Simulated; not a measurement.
⁹⁷Mo nuclear quadrupole resonance in Te4Mo3

Cell: a diffraction structure from the COD whose atoms were relaxed with PBE, the cell held.

```cif
data_Te4Mo3
_symmetry_space_group_name_H-M 'R-3:H'
_symmetry_Int_Tables_number 148
_cell_length_a 10.1790
_cell_length_b 10.1790
_cell_length_c 11.6740
_cell_angle_alpha 90.000
_cell_angle_beta 90.000
_cell_angle_gamma 120.000
loop_
_atom_site_label
_atom_site_type_symbol
_atom_site_symmetry_multiplicity
_atom_site_Wyckoff_symbol
_atom_site_fract_x
_atom_site_fract_y
_atom_site_fract_z
Te1 Te 6 c 0.0000 0.0000 0.2928
Te3 Te 18 f 0.2954 0.3331 0.5806
Mo Mo 18 f 0.5243 0.3514 0.4319
```

One atom of each set is listed; the run and its k-mesh use a cell of 14 atoms with edges of 7.05, 7.05, 7.05 Å.

The numbers come from a DFT calculation (LDA, plane waves and PAW, scalar-relativistic, 420 eV cutoff, Γ-centred 5×5×5 k-points, Fermi–Dirac smearing 0.05 eV).

⁹⁷Mo: I = 5/2, Q = 255.0 mb (year-2017 value). Static lattice, zero field.

(1) At which frequencies do the ⁹⁷Mo NQR lines lie?

(2) And for 95Mo (I = 5/2, Q = -22.00 mb) on Mo?

## Answers

(1) For I = 5/2 and η = 0 the lines are 3|C_Q|/20 and twice that; η pulls their ratio below 2.

```csv
site,atoms,V_zz (10²¹ V/m²),C_Q (MHz),η,line frequencies (MHz)
Mo,6,3.62,22.3,0.42,"3.93, 6.48"
```

(2) C_Q scales with Q to -1.92 MHz, with lines at 0.339, 0.559 MHz.

The largest force is 0.5 eV/Å, so the atoms aren't at the calculated equilibrium and relaxing them would move these values. The run finds no gap above 0.1 eV (a metal, or nearly one), so the gradients can move by 10 % or more with the k-mesh. Without spin–orbit coupling the gradients at and beside Te can be off by some per cent, at some sites by more.

Hardware: 4 threads of Intel Xeon 6975P-C (Granite Rapids) (x86_64; 16 cores open to the job, memory cap 8.0 GiB, no GPU), a shared host with a load of 0.1 a core. Wall time 11 s, CPU time 40 s, peak memory 1.6 GiB.
